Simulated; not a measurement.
Crystal: TiS.

```
Ti S
1.0
     3.60866    0.00000    0.00000
    -1.80433    3.12519    0.00000
     0.00000    0.00000    3.52187
Ti S
1 1
Direct
  0.00000 0.00000 0.00000
  0.66667 0.33333 0.50000
```

The cell comes from a database or a generator and needn't be the stable form of this composition.

Program: an electronic-structure code. Alike in all runs: task single point; potentials or basis built-in PAW; no spin polarisation; cell as given; k mesh 5 × 5 × 4; smearing fermi-dirac 0.05 eV; the mesh is coarse, so values aren't converged.

Question: Order these runs on this cell by their pressure, lowest first.
A. level HF; cutoff (eV) 420
B. level r2SCANh; cutoff (eV) 500
C. level r2SCAN0; cutoff (eV) 500
D. level r2SCAN50; cutoff (eV) 500

Answer: C (-25.6 GPa), B (-24.0 GPa), D (-19.2 GPa), A (2.2 GPa).

Caveats: all runs use coarse meshes; the PAW data sets come from PBE, with cores solved anew for the run's functional, which leaves a small shift of forces and pressure; the thresholds are loose for stress; so large a pressure means that the cell lies far from this level's equilibrium, or that cutoff or potentials fall short (some runs).

Wall time of the runs with 2 atoms in the input: r2SCANh single point, 43 s; r2SCAN0 single point, 52 s; HF single point, 67 s; r2SCAN50 single point, 2 min. They ran on one NVIDIA H100 GPU, with 2 threads of AMD EPYC 7R13 (Zen 3). Each time covers all that its run computed. The hosts were shared, and the program was a development build.
